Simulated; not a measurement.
## Forms of GaSb3: one energy to predict

Theory: DFT PBE, scalar-relativistic, plane waves, PAW. All cells share a 420 eV cutoff and Γ-centred k meshes spaced about 0.3 Å⁻¹ or finer (0.25 for metals, 2π included). No spin polarisation.

All energies are static (0 K, no zero-point motion). Rows are sorted by volume; energies count from the lowest form computed. Coordination counts Sb atoms around Ga (those within 1.25 times the shortest such distance or 1.15 times the sum of covalent radii, 1.27 where that leaves under three; the shortest distance is added where it exceeds 1.18 times the sum of covalent radii).

```
row   form    source  atoms     coordination  V (Å³/atom)  gap on mesh (eV)  ΔE (meV/atom)
  1   Pmmm  invented      4  Ga 4 from 3.1 Å         27.1                 0            169
  2  Im-3m  invented      4             Ga 6         27.5                 0             89
  3   Im-3  invented     16             Ga 6         30.8                 0              ?
  4   P3m1  invented      8             Ga 4         31.0                 0              0
  5   P3m1  invented      4             Ga 4         31.3                 0             25
```

The cell of row 3:

```cif
data_structure
_symmetry_space_group_name_H-M 'Im-3'
_symmetry_Int_Tables_number 204
_cell_length_a 9.9482
_cell_length_b 9.9482
_cell_length_c 9.9482
_cell_angle_alpha 90.000
_cell_angle_beta 90.000
_cell_angle_gamma 90.000
_cell_volume 984.53
loop_
_atom_site_label
_atom_site_type_symbol
_atom_site_symmetry_multiplicity
_atom_site_Wyckoff_symbol
_atom_site_fract_x
_atom_site_fract_y
_atom_site_fract_z
_atom_site_occupancy
Ga1 Ga 8 c 0.75000 0.25000 0.25000 1
Sb1 Sb 24 g 0.00000 0.35095 0.14606 1
```

Problem. How far above the lowest form does the open row lie?

Solution. 137 meV/atom, which puts it above row 2 and below row 1. Counting Sb atoms around Ga, row 3 has Ga 6 and the lowest form (row 4) has Ga 4. Row 3 holds Sb–Sb units of three or more atoms (shortest 2.91 Å); the lowest form (row 4) holds Sb–Sb nets (shortest 2.94 Å).

An observed structure of this formula, if there is one, may be missing.

Spin–orbit coupling, which can matter for Sb, is left out. The zero gap of P3m1 at 31.0 Å³/atom may come from the functional, which often closes small gaps, or the cell may be a true semimetal. Cells relaxed within their symmetry can be saddle points. Some structure types and database cells were kept out of the candidates from the start, so a known form may be missing.

The skutterudite-like row 3 lies 137 meV/atom above the lowest form, even though its electron count can be balanced formally as Ga³⁺ with singly bonded Sb⁻ in four-membered rings. The likely reason is the metal site. In transition-metal skutterudites, d orbitals complete the six octahedral bonds, whereas the Ga 3d shell is filled and core-like, leaving only s and p orbitals for six neighbours. Four-coordinate Ga can instead form localised sp³ bonds, as in GaSb, which fits the low energies of rows 4 and 5. Row 1 breaks a simple ordering by coordination number, but its four contacts are long and weak. Nor does openness alone set the energy: row 3 is less stable than the denser, also six-coordinate row 2, while the two most voluminous forms are lowest.

The pairing of four-coordinate Ga with Sb nets in row 4 suggests a tendency to separate into GaSb-like and Sb-like regions. The ranking doesn't show that any form is stable against decomposition into GaSb and Sb, the phases expected at this composition.

Wall time of the runs, where recorded: PBE cell relaxation (10 runs, 4 to 16 atoms), 14 s to 3.3 min each on one thread; PBE phonon run, 24 min on 3 threads. They ran on Intel Xeon 6975P-C (Granite Rapids). Launch command of the longest: `dft run input.yaml --threads 3 --pin off --max-ram 7680MiB --backend cpu --events-out ev --progress --plain --runs-dir out`. Each time covers all that its run computed. The hosts were shared, so the times are rough. The program was a development build.
